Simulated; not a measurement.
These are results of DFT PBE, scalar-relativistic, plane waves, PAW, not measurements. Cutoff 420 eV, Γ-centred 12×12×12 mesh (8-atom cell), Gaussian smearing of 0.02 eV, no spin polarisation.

Formation energies are uncorrected and count from the elements' standard states at the same level.

Question: Suggest a trial structure for a tetragonal semiconductor that holds Sc and 2 more elements, with a gap near 0.6 eV, a formation energy near −1.36 eV/atom and about 11 Å³ per atom, in a cell of 8 atoms.

Answer: Sc3GaN4, space group I4/mmm (No. 139). Sc on a site of symmetry 4/mmm has 6 N at 2.23–2.24 Å, 8 Sc at 3.15 Å and 4 Ga at 3.17 Å; around Sc on a site of symmetry -4m2 lie 6 N at 2.22–2.24 Å, 4 Ga at 3.15 Å and 8 Sc at 3.15–3.17 Å; Ga has 6 N at 2.21–2.24 Å and 12 Sc at 3.15–3.17 Å; N on a site of symmetry 4mm is surrounded by 1 Ga at 2.21 Å and 5 Sc at 2.23–2.24 Å; 1 more site not described.

```cif
data_structure
_symmetry_space_group_name_H-M 'I4/mmm'
_symmetry_Int_Tables_number 139
_cell_length_a 4.4799
_cell_length_b 4.4799
_cell_length_c 8.8835
_cell_angle_alpha 90.000
_cell_angle_beta 90.000
_cell_angle_gamma 90.000
_cell_volume 178.29
loop_
_atom_site_label
_atom_site_type_symbol
_atom_site_symmetry_multiplicity
_atom_site_Wyckoff_symbol
_atom_site_fract_x
_atom_site_fract_y
_atom_site_fract_z
_atom_site_occupancy
Sc1 Sc 2 b 0.50000 0.50000 0.00000 1
Sc2 Sc 4 d 0.50000 0.00000 0.25000 1
Ga1 Ga 2 a 0.00000 0.00000 0.00000 1
N1 N 4 e 0.50000 0.50000 0.25145 1
N2 N 4 c 0.00000 0.50000 0.00000 1
```

- Volume per atom: 11.14 Å³
- Density: 4.85 g/cm³
- Energy over the elements: −1.365 eV/atom
- Gap on the 12×12×12 mesh of the 8-atom cell: 0.59 eV

It was reached by relaxing an invented guess, and it needn't be the stable form of this composition. The answer needn't be unique; the calculation gave this one.

Kohn–Sham gaps at this level usually fall short of measured ones. Symmetry constrained the relaxation, so the result can be a saddle point. Another cell of Sc3GaN4 relaxed alike, in P4/mmm, lies 13 meV/atom lower, so this cell isn't the stable form at this level.

Wall times with 8 atoms in the input, where recorded: PBE single point, 7.3 s; PBE cell relaxation (3 runs), 30 to 61 s each. They ran on one thread of Intel Xeon Platinum 8488C (Sapphire Rapids). Launch command: `dft run input.yaml --threads 1 --pin off --max-ram 2560MiB --backend cpu --events-out ev --progress --plain --runs-dir out`. Each time covers all that its run computed. The hosts were shared with other jobs. The program was a development build.
